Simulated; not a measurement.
Theory: DFT PBE, scalar-relativistic, plane waves, PAW. Cutoff 420 eV, Γ-centred meshes of about 0.25 Å⁻¹ or finer for metals and 0.3 Å⁻¹ for insulators (2π included), Gaussian smearing. No spin polarisation.

These are static total energies at zero pressure.

Two forms of RbPd4N3 were relaxed alike.

A.

Space group Cmmm (No. 65). a = 5.521 Å, b = 6.409 Å, c = 9.713 Å, α = 90.00°, β = 90.00°, γ = 90.00°
| atom | site | symmetry | x | y | z |
| --- | --- | --- | --- | --- | --- |
| Rb | 2d | mmm | 0.0000 | 0.0000 | 0.5000 |
| Pd | 8n | m.. | 0.5000 | 0.7841 | 0.8567 |
| N | 4j | m2m | 0.5000 | 0.0875 | 0.5000 |
| N | 2b | mmm | 0.5000 | 0.0000 | 0.0000 |

B.

Space group P4mm (No. 99). a = 5.506 Å, b = 5.506 Å, c = 6.186 Å, α = 90.00°, β = 90.00°, γ = 90.00°
```
atom  site  symmetry       x       y       z
  Rb    1b       4mm  0.5000  0.5000  0.0625
  Pd    4d       ..m  0.7648  0.7648  0.5608
   N    1a       4mm  0.0000  0.0000  0.3981
   N    2c      2mm. 0.5000  0.0000  0.6614
```

**Question.** Which would you expect to be lower, and how large is the difference?

**Answer.** B is lower, by 7 meV/atom. A has space group Cmmm (No. 65), 21.5 Å³/atom and no gap on its mesh; B has space group P4mm (No. 99), 23.4 Å³/atom and no gap. Counting N atoms around Pd and Rb (those within 1.25 times the shortest such distance or 1.15 times the sum of covalent radii; a plus sign parts nearer from farther groups; the shortest distance is added where it is long for a bond), A has Rb 6, Pd 1 and B has Rb 4+8 from 3.7 Å, Pd 3. A holds N–N pairs as short as in free N₂ molecules (shortest 1.12 Å); in B the shortest N–N distance is 3.20 Å. The lower one is the more open, so pressure narrows the difference. Even the lower one lies +0.64 eV/atom against the reference forms of the elements (uncorrected), so neither is stable at this level. In A, Rb has 2 N at 2.64 Å, 4 N at 2.82 Å, 2 N at 3.77 Å and 4 Pd at 3.91 Å; Pd is surrounded by 1 N at 1.96 Å, 4 Pd at 2.77–2.80 Å, 3 N at 3.56–3.59 Å, 1 Pd at 3.64 Å, 1 Rb at 3.91 Å and 3 Pd at 3.92–3.94 Å; N on a site of symmetry m2m has 1 N at 1.12 Å, 1 Rb at 2.64 Å and 2 Rb at 2.82 Å; 1 more site not described. In B, around Rb lie 4 N at 3.71 Å and 8 Pd at 3.71–3.73 Å; around Pd lie 3 N at 2.05–2.09 Å, 2 Pd at 2.59 Å, 2 Pd at 2.92 Å, 1 Pd at 3.66 Å and 2 Rb at 3.71–3.73 Å; around N on a site of symmetry 4mm lie 4 Pd at 2.09 Å; 1 more site not described. Both come from trial cells of a structure search.

The k mesh leaves some 4 meV/atom of noise in the energy of each metallic cell. The zero gap of P4mm may come from the functional, which often closes small gaps, or the cell may be a true semimetal. Trial moments fell under 0.15 μB along the way in Cmmm and P4mm; another start might hold them. Cells relaxed within their symmetry can be saddle points.

Wall times with 8 atoms in the input, where recorded: PBE single point (4 runs), 21 to 50 s each; PBE cell relaxation (2 runs), 93 s to 2.4 min each. They ran on one thread of Intel Xeon 6975P-C (Granite Rapids). Launch command: `dft run input.yaml --threads 1 --pin off --max-ram 2560MiB --backend cpu --events-out ev --progress --plain --runs-dir out`. This isn't a like-for-like benchmark. The hosts were shared, and the program was a development build.
